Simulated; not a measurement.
## Random alloy of the diamond Ge-Sn line, x = 0.1562 (64 atoms) under strain

How stiff is random alloy of the diamond Ge-Sn line, x = 0.1562 (64 atoms)?

Calculated with an electronic-structure code; Kohn-Sham DFT, PBE, PAW (set soft_2), plane waves.

### Step 1. The structure

The cell holds 64 atoms: 54 Ge and 10 Sn. Its edges and angles: a = 11.798 Å, b = 11.798 Å, c = 11.798 Å, α = 90.0°, β = 90.0°, γ = 90.0°. It derives from Ge (diamond Ge-Sn) and Sn, repeated 2×2×2. Diamond Ge-Sn: 64 atoms, 10 of 64 Ge sites given to Sn at random, cell and internal coordinates interpolated linearly between the end members (Vegard's rule); not relaxed, displaced by a Gaussian of 0.02 Å. Lattice constants are starting values near those of PBE.

What the set-up can't give: Sampling is at Γ alone.

### Step 2. Single point at the start

A single point comes first, to see the forces before anything moves.

Input file input.yaml:

```yaml
crystal:
  lattice:
    - [11.79768, 0.0, 0.0]
    - [0.0, 11.79768, 0.0]
    - [0.0, 0.0, 11.79768]
  atoms:
    - { symbol: Ge, position: [0.00275, 0.99896, 0.9991] }
    - { symbol: Sn, position: [0.12318, 0.12647, 0.1211] }
    - { symbol: Ge, position: [0.00296, 0.24871, 0.25054] }
    - { symbol: Ge, position: [0.12458, 0.37748, 0.37151] }
    - { symbol: Ge, position: [0.24945, 0.99935, 0.25192] }
    - { symbol: Ge, position: [0.37314, 0.12471, 0.37351] }
    - { symbol: Ge, position: [0.25007, 0.25099, 0.99813] }
    - { symbol: Ge, position: [0.37694, 0.37653, 0.12585] }
    - { symbol: Sn, position: [0.00153, 0.99884, 0.49979] }
    - { symbol: Ge, position: [0.12341, 0.12455, 0.6259] }
    - { symbol: Ge, position: [0.99883, 0.24933, 0.74884] }
    - { symbol: Sn, position: [0.12357, 0.37386, 0.87498] }
    - { symbol: Ge, position: [0.24811, 0.0004, 0.75281] }
    - { symbol: Ge, position: [0.37626, 0.12467, 0.8735] }
    - { symbol: Ge, position: [0.24873, 0.25287, 0.50009] }
    - { symbol: Ge, position: [0.37392, 0.37532, 0.62856] }
    - { symbol: Ge, position: [0.0002, 0.50105, 0.00051] }
    - { symbol: Ge, position: [0.1244, 0.62306, 0.12441] }
    - { symbol: Ge, position: [0.99965, 0.75099, 0.25142] }
    - { symbol: Ge, position: [0.12658, 0.87548, 0.3765] }
    - { symbol: Ge, position: [0.24872, 0.50212, 0.25087] }
    - { symbol: Ge, position: [0.37449, 0.62583, 0.37487] }
    - { symbol: Ge, position: [0.25192, 0.75258, 0.00371] }
    - { symbol: Ge, position: [0.37263, 0.87255, 0.12414] }
    - { symbol: Ge, position: [0.00027, 0.50149, 0.50054] }
    - { symbol: Sn, position: [0.12157, 0.62448, 0.6264] }
    - { symbol: Ge, position: [0.00039, 0.75129, 0.74962] }
    - { symbol: Ge, position: [0.12466, 0.87532, 0.8757] }
    - { symbol: Ge, position: [0.25034, 0.5002, 0.74886] }
    - { symbol: Ge, position: [0.37564, 0.62521, 0.87691] }
    - { symbol: Ge, position: [0.25203, 0.75031, 0.49936] }
    - { symbol: Ge, position: [0.37392, 0.87572, 0.62513] }
    - { symbol: Ge, position: [0.49942, 7.0e-05, 0.99895] }
    - { symbol: Ge, position: [0.62618, 0.12424, 0.12708] }
    - { symbol: Sn, position: [0.50068, 0.25101, 0.24814] }
    - { symbol: Sn, position: [0.62529, 0.37626, 0.37338] }
    - { symbol: Ge, position: [0.74955, 6.0e-05, 0.24767] }
    - { symbol: Ge, position: [0.87553, 0.12643, 0.37354] }
    - { symbol: Ge, position: [0.75059, 0.24778, 0.99993] }
    - { symbol: Ge, position: [0.87226, 0.3769, 0.12569] }
    - { symbol: Ge, position: [0.49996, 0.99869, 0.50216] }
    - { symbol: Ge, position: [0.62833, 0.12185, 0.6271] }
    - { symbol: Ge, position: [0.50276, 0.25057, 0.74797] }
    - { symbol: Ge, position: [0.62646, 0.37469, 0.87398] }
    - { symbol: Ge, position: [0.74791, 0.00093, 0.75134] }
    - { symbol: Ge, position: [0.87394, 0.12588, 0.87306] }
    - { symbol: Ge, position: [0.75136, 0.25008, 0.49968] }
    - { symbol: Ge, position: [0.87483, 0.37647, 0.62627] }
    - { symbol: Ge, position: [0.5009, 0.50023, 0.00013] }
    - { symbol: Ge, position: [0.62605, 0.62539, 0.12616] }
    - { symbol: Sn, position: [0.49947, 0.74587, 0.25176] }
    - { symbol: Ge, position: [0.62871, 0.87575, 0.37483] }
    - { symbol: Ge, position: [0.74977, 0.4998, 0.25003] }
    - { symbol: Sn, position: [0.8731, 0.62412, 0.37331] }
    - { symbol: Ge, position: [0.75042, 0.7495, 0.00084] }
    - { symbol: Ge, position: [0.8747, 0.87667, 0.12536] }
    - { symbol: Ge, position: [0.50371, 0.49679, 0.4989] }
    - { symbol: Ge, position: [0.62653, 0.62929, 0.62458] }
    - { symbol: Ge, position: [0.50007, 0.74962, 0.75226] }
    - { symbol: Ge, position: [0.62451, 0.87615, 0.87446] }
    - { symbol: Sn, position: [0.74784, 0.50053, 0.75085] }
    - { symbol: Sn, position: [0.87719, 0.62481, 0.87395] }
    - { symbol: Ge, position: [0.75095, 0.75041, 0.50048] }
    - { symbol: Ge, position: [0.87488, 0.87697, 0.62563] }
kpoints:
  mp_grid: { grid: [1, 1, 1] }
hamiltonian:
  xc: pbe
scf:
  occupations: { method: fermi_dirac, width: 0.05 }
output:
  forces: true
```

Command:

```bash
$ dft run input.yaml --threads 4 --pin off --max-ram 8192MiB --backend cpu --events-out ev --progress --plain --runs-dir out
```

Numbers of over 12 decimals in the logs are rounded to 6 here.

The log of the run:

```text
Engine: dft, aarch64-unknown-linux-gnu
Pseudopotentials: kind: paw
Pseudopotential: Ge, paw, valence charge 14, recommended cutoff 420 eV (normal), Ge.paw
Pseudopotential: Sn, paw, valence charge 14, recommended cutoff 420 eV (normal), Sn.paw
[... 5 lines on functional and potentials left out ...]
Crystal: 64 atoms, lattice volume = 1642.063 Å³
Basis set: ecut = 420 eV, 31967 PW (Γ), exchange–correlation on 160×160×160 points (8 copies of the dense FFT grid, shifted against one another)
Bands: 512, of which v1, the nominal top of the filled ones, is band 448 counted from 1 (447 counted from 0)
Symmetry: 1 space group operations
Space group: P1 (ITA 1), of the structure as read, at distance tolerance 1.2e-4 Å
k-points: 1
[... 5 lines on functional and potentials left out ...]
Initial density: superposition of atomic densities (neutral atoms: chi_scale 0, normalization atom), corrected by the library's trained network
Initial wavefunctions: pseudopotential atomic-orbital guess
Functional: x = pbe(κ = 0.804, μ = 0.219515), c = pbe(β = 0.066725)
SCF iter   1: F=—  HF=-292159.424816 eV  |F-HF|=—  |Δ(HF+E_count)|=         —  Δρ=2.61e-3  dr2=1.51e-1  ethr=1.77e-3  ⟨swp⟩=6.0  Hψ=1897  notcnv=0
preconditioner: auto → LDOS  [insulator: Δε(μ)=0.199 eV  Ē_g=21.187 eV  σ=0.050 eV  W_gap=0.62  n_scr=436 (ndim 8)  ℏωp=27.4 eV  f_vac=0.093  D(μ)=32.28/eV (n_scr^D=178)  ε∞_Penn≈2.7  β→1.0]
SCF iter   2: F=—  HF=-292159.411878 eV  |F-HF|=—  |Δ(HF+E_count)|=   1.29e-2  Δρ=1.73e-3  dr2=5.92e-2  ethr=1.68e-5  ⟨swp⟩=2.0  Hψ=1075  notcnv=0  defer=35
SCF iter   3: F=—  HF=-292159.381537 eV  |F-HF|=—  |Δ(HF+E_count)|=   3.03e-2  Δρ=3.70e-4  dr2=5.03e-3  ethr=6.60e-6  ⟨swp⟩=2.0  Hψ=929  notcnv=0  defer=35
SCF iter   4: F=—  HF=-292159.379707 eV  |F-HF|=—  |Δ(HF+E_count)|=   1.83e-3  Δρ=1.11e-4  dr2=4.89e-4  ethr=5.61e-7  ⟨swp⟩=2.0  Hψ=926  notcnv=0  defer=35
SCF iter   5: F=—  HF=-292159.379640 eV  |F-HF|=—  |Δ(HF+E_count)|=   6.65e-5  Δρ=3.75e-5  dr2=5.15e-5  ethr=5.46e-8  ⟨swp⟩=2.0  Hψ=928  notcnv=0  defer=35
SCF iter   6: F=—  HF=-292159.381131 eV  |F-HF|=—  |Δ(HF+E_count)|=   1.49e-3  Δρ=1.16e-5  dr2=5.14e-6  ethr=5.75e-9  ⟨swp⟩=2.0  Hψ=929  notcnv=0  defer=35
SCF iter   7: F=—  HF=-292159.381131 eV  |F-HF|=—  |Δ(HF+E_count)|=   6.08e-8  Δρ=4.14e-6  dr2=8.89e-7  ethr=5.73e-10  ⟨swp⟩=2.0  Hψ=927  notcnv=0  defer=35
SCF iter   8: F=-292159.381131 eV  HF=-292159.381131 eV  |F-HF|=7.42e-8  |Δ(HF+E_count)|=  7.57e-10  Δρ=1.47e-6  dr2=9.81e-8  ethr=1.12e-11  ⟨swp⟩=3.0  Hψ=1583  notcnv=0
SCF 1 converged in 8 iterations: F = -292159.381131 eV  dr2 = 9.81e-8
  greatest PAW one-centre occupation: 0.998 electrons in one spin orbital (limit 2), on the Ge atom at site 56 (counted from 0), in its partial waves of l = 2
SCF converged after 8 iterations
Free energy (F): -292159.381131 eV
Harris-Foulkes:  -292159.381131 eV  (|F-HF|=7.42e-8)
Internal energy: -292159.113433 eV  (E = F + TS)
E sigma→0 (E₀):  -292159.247282 eV
Entropy (-TS):   -0.267698 eV (-4.183 meV/atom)
Fermi energy:    7.735264 eV
--- Per-component energies (eV) ---
  E_band       = -9775.347622
  E_kinetic    = 7877.875540
  E_local      = -147962.357299  (includes V_loc(G=0)·N_el)
  E_nonlocal   = 22234.188789
  E_hartree    = 66452.646675
  E_xc         = -7892.057975
  E_vxc        = -4429.831773  (∫ρ·V_xc dr)
  E_paw        = -150410.430888  (= ΣΔE_a)
  E_vpaw       = -20400.520638  (= ΣTr[D̂ρ^β])
  E_aug_tail   = 0.017286  (compensation charges beyond the density's cutoff)
  E_ewald      = -82458.995561
  E_smearing   = -0.267698  (= −TS)
  E_closure    = 0.000000  (closes the sum)
  Σ components = -292159.381131   (vs F -292159.381131, Δ=0.00e0)
--- Forces (eV/Å), atoms counted from 1 ---
  atom   1  Ge    -1.13970546    -0.62737861    -0.84342911
  atom   2  Sn     0.45115599    -0.16371209     0.34615902
  atom   3  Ge    -0.97042085     0.91507690     0.57630732
  atom   4  Ge    -0.01172578    -0.10121829     0.32317585
  atom   5  Ge     0.53545890    -0.48237961     0.23449518
  atom   6  Ge    -0.48270193    -0.48832560     0.85514220
  atom   7  Ge     1.62150006    -0.08452026     0.14359895
  atom   8  Ge    -1.03291083     0.79871885    -0.85731260
  atom   9  Sn    -0.23578395     0.24417681    -0.11549349
  atom  10  Ge     0.84021341     0.80286979     0.64070668
  atom  11  Ge    -0.64961584    -0.63689644    -0.57603542
  atom  12  Sn     0.01201458     0.21190201    -0.14210992
  atom  13  Ge     0.12027097     0.01165050    -0.19868752
  atom  14  Ge    -0.02072840     0.15256455     0.00938992
[...]
atom  63  Ge    -0.55839397     0.78096767     0.63693184
  atom  64  Ge    -0.76449129    -0.77688191     0.72777100
  max |Σ_I F_I| component: 2.91e-5 eV/Å
```

Elapsed: 28 s, on 4 threads of Arm Neoverse V1, shared host; peak memory 2.4 GiB; 1.7 min of CPU time.

The column dr2 measures how far the density is from self-consistency, as an energy; F and HF (Harris–Foulkes) agree once it is small.

The r.m.s. force at the start is 0.59 eV/Å.

### Step 3. Cell and atoms relaxed

Cell and atoms are freed together, to release stress as well as forces.

Input file input.yaml:

```yaml
crystal:
  lattice:
    - [11.79768, 0.0, 0.0]
    - [0.0, 11.79768, 0.0]
    - [0.0, 0.0, 11.79768]
  atoms:
    [... the 64 atom lines of step 2 ...]
kpoints:
  mp_grid: { grid: [1, 1, 1] }
hamiltonian:
  xc: pbe
scf:
  occupations: { method: fermi_dirac, width: 0.05 }
output:
  forces: true
relax:
  f_tol: 0.05
  max_steps: 150
  cell: {}
```

The log of the run:

```text
[...]
Crystal: 64 atoms, lattice volume = 1642.063 Å³
Basis set: ecut = 420 eV, 31967 PW (Γ), exchange–correlation on 160×160×160 points (8 copies of the dense FFT grid, shifted against one another)
Bands: 538, of which v1, the nominal top of the filled ones, is band 448 counted from 1 (447 counted from 0)
Symmetry: 1 space group operations
[...]
k-points: 1
[...]
SCF iter   1: F=—  HF=-292159.424405 eV  |F-HF|=—  |Δ(HF+E_count)|=         —  Δρ=2.62e-3  dr2=1.51e-1  ethr=1.77e-3  ⟨swp⟩=6.0  Hψ=1992  notcnv=0
[...]
SCF iter   7: F=—  HF=-292159.381131 eV  |F-HF|=—  |Δ(HF+E_count)|=   5.49e-8  Δρ=4.11e-6  dr2=8.81e-7  ethr=5.75e-10  ⟨swp⟩=2.0  Hψ=927  notcnv=0  defer=61
SCF iter   8: F=-292159.381131 eV  HF=-292159.381131 eV  |F-HF|=7.42e-8  |Δ(HF+E_count)|=  2.33e-10  Δρ=1.47e-6  dr2=9.77e-8  ethr=1.12e-11  ⟨swp⟩=2.0  Hψ=1605  notcnv=0
SCF 1 converged in 8 iterations: F = -292159.381131 eV  dr2 = 9.77e-8
[...]
relax step   1: F+E_penalty+E_count = -292159.38113088 eV  Δ(F+E_penalty+E_count) = +0.000e0 eV  max|allowed force component| = 1.622e0 eV/Å  Δτ_max = 0.0000 Å  P = +2.897 GPa  Ω = 1642.063 Å³  (8 SCF iters, dr2 threshold 1.00e-7 eV, accepted)
[... from here on, the SCF cycles and remarks between the steps are left out ...]
relax step   2: F+E_penalty+E_count = -292162.81258186 eV  Δ(F+E_penalty+E_count) = -3.431e0 eV  max|allowed force component| = 2.967e-1 eV/Å  Δτ_max = 0.1948 Å  P = -0.416 GPa  Ω = 1720.772 Å³  energy of the carried Pulay correction = -1.406e-2 eV  (7 SCF iters, dr2 threshold 6.40e-6 eV, accepted)
relax step   3: F+E_penalty+E_count = -292162.93237303 eV  Δ(F+E_penalty+E_count) = -1.198e-1 eV  max|allowed force component| = 8.009e-2 eV/Å  Δτ_max = 0.0605 Å  P = +0.110 GPa  Ω = 1700.671 Å³  energy of the carried Pulay correction = -1.053e-2 eV  (6 SCF iters, dr2 threshold 5.50e-6 eV, accepted)
relax step   4: F+E_penalty+E_count = -292162.53049065 eV  Δ(F+E_penalty+E_count) = +4.019e-1 eV  max|allowed force component| = 3.795e-1 eV/Å  Δτ_max = 0.0767 Å  P = -0.084 GPa  Ω = 1693.391 Å³  energy of the carried Pulay correction = -9.244e-3 eV  (7 SCF iters, dr2 threshold 4.01e-7 eV, rejected (line search))
relax step   5: F+E_penalty+E_count = -292162.95514073 eV  Δ(F+E_penalty+E_count) = -2.277e-2 eV  max|allowed force component| = 3.267e-2 eV/Å  Δτ_max = 0.0162 Å  P = -0.008 GPa  Ω = 1703.236 Å³  energy of the carried Pulay correction = -1.098e-2 eV  (10 SCF iters, accepted)
relax step   6: F+E_penalty+E_count = -292162.96247367 eV  Δ(F+E_penalty+E_count) = -7.333e-3 eV  max|allowed force component| = 6.066e-2 eV/Å  Δτ_max = 0.0215 Å  P = -0.091 GPa  Ω = 1702.293 Å³  energy of the carried Pulay correction = -1.082e-2 eV  (8 SCF iters, dr2 threshold 3.62e-8 eV, accepted)
relax step   7: F+E_penalty+E_count = -292162.88420308 eV  Δ(F+E_penalty+E_count) = +7.827e-2 eV  max|allowed force component| = 3.097e-1 eV/Å  Δτ_max = 0.1500 Å  P = +0.088 GPa  Ω = 1695.322 Å³  energy of the carried Pulay correction = -9.586e-3 eV  (7 SCF iters, dr2 threshold 2.30e-7 eV, rejected (line search))
relax step   8: F+E_penalty+E_count = -292162.98131408 eV  Δ(F+E_penalty+E_count) = -1.884e-2 eV  max|allowed force component| = 4.693e-2 eV/Å  Δτ_max = 0.0236 Å  P = +0.086 GPa  Ω = 1698.409 Å³  energy of the carried Pulay correction = -1.013e-2 eV  (10 SCF iters, accepted)
relax step   9: F+E_penalty+E_count = -292162.98725828 eV  Δ(F+E_penalty+E_count) = -5.944e-3 eV  max|allowed force component| = 3.972e-2 eV/Å  Δτ_max = 0.0127 Å  P = +0.062 GPa  Ω = 1697.907 Å³  energy of the carried Pulay correction = -1.004e-2 eV  (6 SCF iters, dr2 threshold 1.69e-7 eV, accepted)
relax step  10: F+E_penalty+E_count = -292162.99176621 eV  Δ(F+E_penalty+E_count) = -4.508e-3 eV  max|allowed force component| = 1.450e-2 eV/Å  Δτ_max = 0.0101 Å  P = -0.000 GPa  Ω = 1700.301 Å³  energy of the carried Pulay correction = -1.047e-2 eV  (6 SCF iters, dr2 threshold 3.91e-8 eV, accepted)
relax step  11: F+E_penalty+E_count = -292163.00288044 eV  Δ(F+E_penalty+E_count) = -1.111e-2 eV  max|allowed force component| = 1.451e-2 eV/Å  Δτ_max = 0.0000 Å  P = +0.001 GPa  Ω = 1700.301 Å³  stress off target by 4.30e-2 GPa  SCF on the basis re-selected at this cell (its energy is not comparable with the rows above)  (9 SCF iters)
basis re-selected at this cell: Δ(F+E_penalty+E_count) = -1.111e-2 eV, ΔP = +0.001 GPa vs the last step (what re-selecting the basis moved, of the pressure what is left beyond the Pulay correction that the steps carried, after the strain that the cell walked since its last selection, [...]
SCF converged after 9 iterations
Free energy (F): -292163.002880 eV
[...]
Internal energy: -292162.852102 eV  (E = F + TS)
E sigma→0 (E₀):  -292162.927491 eV
Entropy (-TS):   -0.150778 eV (-2.356 meV/atom)
Fermi energy:    7.186414 eV
[...]
Σ components = -292163.002880   (vs F -292163.002880, Δ=0.00e0)
--- Forces (eV/Å), atoms counted from 1 ---
  atom   1  Ge    -0.00213718     0.00021100     0.00227609
  atom   2  Sn    -0.00012603     0.00483157     0.00034813
  atom   3  Ge    -0.00283662    -0.00529146     0.00002477
  atom   4  Ge     0.00816034     0.00248773    -0.00265424
[...]
atom  64  Ge     0.00522326     0.00790792     0.00201187
  max |Σ_I F_I| component: 9.51e-7 eV/Å
--- Stress (GPa, compression-positive) ---
       -0.010319       0.022481      -0.010857
        0.022481      -0.013423      -0.022403
       -0.010857      -0.022403       0.025326
  P = ⅓ Tr σ = 0.0005 GPa (0.005 kbar)
--- Relaxed structure (10 steps of the walk, 8 accepted, 1 SCFs on fresh bases) ---
  F+E_penalty+E_count = -292163.00288044 eV   max|allowed force component| = 1.451e-2 eV/Å   (the final SCF, on the basis selected at the relaxed cell)
  cell:  # Å, volume = 1700.3006 Å³
    - [11.960913, 0.183894, 0.00556943]
    - [0.183894, 11.974735, 0.024448]
    - [0.00556943, 0.024448, 11.874079]
  atoms:
    - { symbol: Ge, position: [-0.00618371, 0.996225, 0.995088] }
    - { symbol: Sn, position: [0.123160, 0.124622, 0.123845] }
    - { symbol: Ge, position: [-0.00595584, 0.256855, 0.256726] }
    - { symbol: Ge, position: [0.126094, 0.371244, 0.373392] }
[...]
- { symbol: Ge, position: [0.866773, 0.875473, 0.630350] }
```

Elapsed: 4.7 min, on 4 threads; peak memory 2.6 GiB.

The relaxation converged after 10 steps, with a largest force component of 0.015 eV/Å.

### Step 4. Single point at the relaxed geometry

One more single point at the end of the walk gives the fuller output and checks the residual forces.

Input file input.yaml:

```yaml
crystal:
  lattice:
    - [11.96091, 0.18389, 0.00557]
    - [0.18389, 11.97474, 0.02445]
    - [0.00557, 0.02445, 11.87408]
  atoms:
    - { symbol: Ge, position: [0.99382, 0.99622, 0.99509] }
    - { symbol: Sn, position: [0.12316, 0.12462, 0.12384] }
    - { symbol: Ge, position: [0.99404, 0.25685, 0.25673] }
    - { symbol: Ge, position: [0.12609, 0.37124, 0.37339] }
    - { symbol: Ge, position: [0.25679, 0.99434, 0.25531] }
    - { symbol: Ge, position: [0.36898, 0.11731, 0.3827] }
    [... 52 atom lines left out ...]
    - { symbol: Ge, position: [0.49733, 0.75476, 0.7535] }
    - { symbol: Ge, position: [0.62205, 0.87556, 0.87234] }
    - { symbol: Sn, position: [0.74326, 0.49337, 0.74605] }
    - { symbol: Sn, position: [0.87847, 0.6312, 0.88047] }
    - { symbol: Ge, position: [0.74342, 0.75675, 0.50824] }
    - { symbol: Ge, position: [0.86677, 0.87547, 0.63035] }
kpoints:
  mp_grid: { grid: [1, 1, 1] }
hamiltonian:
  xc: pbe
scf:
  occupations: { method: fermi_dirac, width: 0.05 }
output:
  forces: true
  stress: true
  populations: true
  dos:
    method: { smearing: { sigma: 0.15 } }
    de: 0.1
    projected: { site_lists: { Ge: [Ge], Sn: [Sn] } }
  eigenvalues: true
  write_density: true
  write_potential: true
  volumetric_format: npy
```

The log of the run:

```text
[...]
Crystal: 64 atoms, lattice volume = 1700.301 Å³
Basis set: ecut = 420 eV, 33201 PW (Γ), exchange–correlation on 160×162×160 points (8 copies of the dense FFT grid, shifted against one another)
Bands: 538, of which v1, the nominal top of the filled ones, is band 448 counted from 1 (447 counted from 0)
Symmetry: 1 space group operations
[...]
k-points: 1
[...]
SCF iter   1: F=—  HF=-292163.064514 eV  |F-HF|=—  |Δ(HF+E_count)|=         —  Δρ=2.56e-3  dr2=1.79e-1  ethr=1.77e-3  ⟨swp⟩=6.0  Hψ=1934  notcnv=0  defer=1
[...]
SCF iter   8: F=-292163.002881 eV  HF=-292163.002881 eV  |F-HF|=1.97e-8  |Δ(HF+E_count)|=   2.67e-7  Δρ=1.30e-6  dr2=6.30e-8  ethr=1.12e-11  ⟨swp⟩=14.0  Hψ=4343  notcnv=0
SCF 1 converged in 8 iterations: F = -292163.002881 eV  dr2 = 6.30e-8
[...]
SCF converged after 8 iterations
Free energy (F): -292163.002881 eV
[...]
Internal energy: -292162.852099 eV  (E = F + TS)
E sigma→0 (E₀):  -292162.927490 eV
Entropy (-TS):   -0.150782 eV (-2.356 meV/atom)
Fermi energy:    7.186420 eV
[...]
--- Forces (eV/Å), atoms counted from 1 ---
  atom   1  Ge    -0.00252998     0.00060714     0.00186751
  atom   2  Sn    -0.00043320     0.00497317     0.00095709
  atom   3  Ge    -0.00237251    -0.00493337    -0.00086670
  atom   4  Ge     0.00830465     0.00271399    -0.00253681
  atom   5  Ge    -0.00487082    -0.00343946    -0.00572146
  atom   6  Ge     0.00920647     0.00563858    -0.00140618
  atom   7  Ge    -0.00535271    -0.00681106    -0.00209179
  atom   8  Ge     0.00820414     0.00773531     0.00347275
  atom   9  Sn    -0.00379147    -0.00459885    -0.00076258
  atom  10  Ge     0.00252677    -0.00022625    -0.00143952
  atom  11  Ge    -0.00188127    -0.00025550     0.00323185
  atom  12  Sn     0.00013356     0.00364257    -0.00256977
  atom  13  Ge    -0.00482266    -0.00395691    -0.00093152
  atom  14  Ge     0.00784344     0.00610291     0.00248593
[...]
atom  63  Ge    -0.00762906    -0.00268235    -0.00247798
  atom  64  Ge     0.00578325     0.00805367     0.00212330
  max |Σ_I F_I| component: 2.75e-5 eV/Å
--- Stress (GPa, compression-positive) ---
       -0.010309       0.022602      -0.010892
        0.022602      -0.013458      -0.022608
       -0.010892      -0.022608       0.025273
  P = ⅓ Tr σ = 0.0005 GPa (0.005 kbar)
--- Band table (eV) ---
[...]
--- Löwdin populations: 64 sites ---
  site symbol       q [e]
     0     Ge     14.0522
     1     Sn     13.7179
     2     Ge     14.0484
[...]
63     Ge     14.0465
  spilling = 0.001389 (of n_electrons = 896.000000)
```

The job ended after 44 s (4 threads; peak memory 2.6 GiB; 2.8 min of CPU time).

Read from the output:

| Property | Result |
| --- | --- |
| free energy | -292163.0029 eV |
| free energy per atom | -4565.0469 eV/atom |
| SCF cycles | 8 |
| pressure | 0.0005017 GPa |
| r.m.s. force component | 0.00453 eV/Å |
| longest force | 0.01754 eV/Å |
| Fermi energy | 7.186 eV |
| levels partly filled by over 2 per cent | 2 |
| spilling of the projection | 0.001389 |

[end of part 1 of 3]

[Logs are printed without paths, hosts, clocks, repeated set-up lines and the standing remarks that a program may print on its own settings, such as how far it seeks lower states.]

[Hosts, paths, dates, database ids (printed as entryN), source tags and the programs' standing remarks are cut or masked in the printed files.]
